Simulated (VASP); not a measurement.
The system is Pd (an interface model).

```
Pd
1.0
     2.78495    0.00000    0.00000
    -1.39248    2.41184    0.00000
     0.00000    0.00000   25.08041
Pd
11
Direct
  0.00000 0.00000 0.00045
  0.33333 0.66667 0.09169
  0.66667 0.33333 0.18229
  0.00000 0.00000 0.27301
  0.33333 0.66667 0.36373
  0.66667 0.33333 0.45455
  0.00000 0.00000 0.54536
  0.33333 0.66667 0.63608
  0.66667 0.33333 0.72680
  0.00000 0.00000 0.81740
  0.33333 0.66667 0.90864
```

The cell was built by a generator and needn't be a form met in nature.

Base run:

```yaml
Program: VASP 6.6.1
Functional: PBE
Potentials_or_basis: VASP PAW PBE potentials, release 64 (Pd)
Cutoff: 520 eV
k_mesh: 19 × 19 × 4
Occupations: methfessel-paxton, width 0.1 eV
Spin: no spin polarisation
```

Its results: band gap on the k mesh none (metal or under the smearing width); pressure -0.1 GPa; largest force 0.009 eV/Å.

Task: The run is repeated on the same cell with these changes: k mesh from 19 × 19 × 4 to 6 × 6 × 1. What comes out?

Result: Band gap on the k mesh none (metal or under the smearing width); pressure -0.8 GPa; largest force 0.039 eV/Å.

Caveats: some runs use coarse meshes.

Cost: of two timed runs behind this (PBE single point; inputs of 11 atoms), the shorter needed 34 s of wall time and the longer 6 min, on 8 MPI ranks of AMD EPYC 9R45 (Zen 5). Launch command: `mpirun -np 8 vasp_std > vasp.out`. The hosts were shared with other jobs, which can slow a run.
